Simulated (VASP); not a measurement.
# Fe: transport in the constant relaxation-time approximation, 7 variants

Fe, Im-3m (no. 229), 1 atom in the cell.

| Functional | Variation | Dense mesh (KPOINTS_ELPH) | Conductivity at 300 K (S/m) | Resistivity at 300 K (uOhm cm) | Seebeck coefficient at 300 K (uV/K) | Time (s) |
|---|---|---|---|---|---|---|
| PBE | as recommended | 77 × 77 × 77 | 8.27e6 | 12.10 | 5.6 | 156 |
| PBEsol | as recommended | 77 × 77 × 77 | 8.27e6 | 12.10 | 5.4 | 142 |
| LDA | as recommended | 77 × 77 × 77 | 8.46e6 | 11.82 | 3.6 | 142 |
| r2SCAN | as recommended | 77 × 77 × 77 | 9.85e6 | 10.15 | -0.5 | 269 |
| PBE | range of temperatures, another relaxation time | 77 × 77 × 77 | 1.65e7 | 6.05 | 5.6 | 202 |
| PBE | linear energy grid | 77 × 77 × 77 | 8.27e6 | 12.10 | 5.6 | 140 |
| PBE | band velocities written | 13 × 13 × 13 | 8.25e6 | 12.12 | 4.9 | 4.7 |

Limits: Conductivity and heat conductivity scale with the typed relaxation time, here the same at all temperatures, so the change of scattering with temperature is missing; row 7: convergence in the dense mesh isn't shown: a finer one can change the values by several percent, and Seebeck coefficients by more.

## Input of the first row

INCAR:
```
PREC = Accurate
ENCUT = 360
EDIFF = 1E-8
LREAL = False
LASPH = True
LWAVE = False
LCHARG = False
ALGO = Normal
NELM = 100
ISMEAR = 1
SIGMA = 0.1
GGA = PE
ISPIN = 2
MAGMOM = 3
LMAXMIX = 4
ELPH_MODE = TRANSPORT
ELPH_SCATTERING_APPROX = CRTA
TRANSPORT_RELAXATION_TIME = 1E-14
ELPH_ISMEAR = -24
ELPH_SELFEN_TEMPS = 150 300 450 600
ELPH_SELFEN_CARRIER_DEN = 0.0
TRANSPORT_NEDOS = 501
KPAR = 4
```

KPOINTS:
```
k-points
0
Gamma
  16 16 16
```

KPOINTS_ELPH:
```
Automatic mesh
0
Gamma
  77 77 77
  0 0 0
```

POSCAR:
```
Fe
1.0
   -1.4430000000      1.4430000000      1.4430000000
    1.4430000000     -1.4430000000      1.4430000000
    1.4430000000      1.4430000000     -1.4430000000
Fe
1
Direct
    0.0000000000      0.0000000000      0.0000000000
```

Commands:
```
cat potpaw_PBE.64/Fe/POTCAR > POTCAR
mpirun -np 4 vasp_std > vasp.out
```

Changes of the last row against the first:
```
+ ELPH_WRITE_TEXTVEL = True
+ ELPH_NBANDS = 10
(KPOINTS_ELPH)
-  77 77 77
+  13 13 13
```

VASP 6.6.1 took 156 s on 4 cores (Intel Xeon 6975P-C (Granite Rapids)), a shared host.
